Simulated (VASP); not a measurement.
SiH8N2F6:

```
CELL_PARAMETERS angstrom
0.00000 4.19750 4.19750
4.19750 0.00000 4.19750
4.19750 4.19750 0.00000
ATOMIC_POSITIONS crystal
Si 0.00000 0.00000 0.00000
F 0.79750 0.20250 0.20250
F 0.20250 0.79750 0.79750
F 0.20250 0.79750 0.20250
F 0.79750 0.20250 0.79750
F 0.20250 0.20250 0.79750
F 0.79750 0.79750 0.20250
N 0.25000 0.25000 0.25000
N 0.75000 0.75000 0.75000
H 0.32084 0.32084 0.32084
H 0.67916 0.67916 0.67916
H 0.03749 0.32084 0.32084
H 0.96251 0.67916 0.67916
H 0.32084 0.03749 0.32084
H 0.67916 0.96251 0.67916
H 0.32084 0.32084 0.03749
H 0.67916 0.67916 0.96251
```

The cell comes from a database or a generator and needn't be the stable form of this composition.

* Program: VASP 6.6.1
* Task: relaxation of cell and atoms
* Functional: LDA
* Potentials or basis: VASP PAW LDA potentials, release 64 (Si, F, N, H)
* Cutoff: 600 eV
* k mesh: 4 × 4 × 4
* Occupations: gaussian, width 0.05 eV
* Spin: no spin polarisation

At the start: pressure -2.9 GPa; volume 8.70 Å³/atom.

Task: How do energy, volume and symmetry change on relaxing?

Result: Over 13 steps the energy falls by 27.2 meV/atom and the volume is 7.17 Å³/atom (-17.5 %); space group Fm-3m (No. 225, to 0.05 Å).

The path:
```csv
step,energy change (eV),largest force (eV/Å),pressure (GPa),volume (Å³)
1,0.0000,0.2707,-2.95,147.91
2,-0.0900,0.2991,-2.84,144.51
3,-0.2453,0.7278,-1.87,134.63
4,-0.2934,0.6427,-1.64,133.09
5,-0.4011,0.3981,-0.74,128.56
6,-0.4362,0.4787,2.09,119.81
7,-0.4529,0.2546,0.92,122.98
8,-0.4610,0.0920,-0.01,122.44
9,-0.4615,0.0646,-0.31,122.26
10,-0.4621,0.0275,-0.22,122.12
11,-0.4623,0.0161,-0.15,122.02
12,-0.4623,0.0143,-0.16,122.02
13,-0.4623,0.0097,-0.04,121.95
```

Final structure:
```yaml
crystal:
  lattice:
    - [0.00000, 3.93600, 3.93600]
    - [3.93600, 0.00000, 3.93600]
    - [3.93600, 3.93600, 0.00000]
  atoms:
    - { symbol: Si, position: [0.00000, 0.00000, 0.00000] }
    - { symbol: F, position: [0.78411, 0.21589, 0.21589] }
    - { symbol: F, position: [0.21589, 0.78411, 0.78411] }
    - { symbol: F, position: [0.21589, 0.78411, 0.21589] }
    - { symbol: F, position: [0.78411, 0.21589, 0.78411] }
    - { symbol: F, position: [0.21589, 0.21589, 0.78411] }
    - { symbol: F, position: [0.78411, 0.78411, 0.21589] }
    - { symbol: N, position: [0.25000, 0.25000, 0.25000] }
    - { symbol: N, position: [0.75000, 0.75000, 0.75000] }
    - { symbol: H, position: [0.32590, 0.32590, 0.32590] }
    - { symbol: H, position: [0.67410, 0.67410, 0.67410] }
    - { symbol: H, position: [0.02231, 0.32590, 0.32590] }
    - { symbol: H, position: [0.97769, 0.67410, 0.67410] }
    - { symbol: H, position: [0.32590, 0.02231, 0.32590] }
    - { symbol: H, position: [0.67410, 0.97769, 0.67410] }
    - { symbol: H, position: [0.32590, 0.32590, 0.02231] }
    - { symbol: H, position: [0.67410, 0.67410, 0.97769] }
```

Caveat: the volume moved by over 15 % at a fixed basis, so the end points are rough.

The LDA cell relaxation behind this (17 atoms in its input) took 6.1 min on one MPI rank of AMD EPYC 9R45 (Zen 5). Command: `mpirun -np 1 vasp_std > vasp.out`. The host was shared with other jobs, which can slow a run.
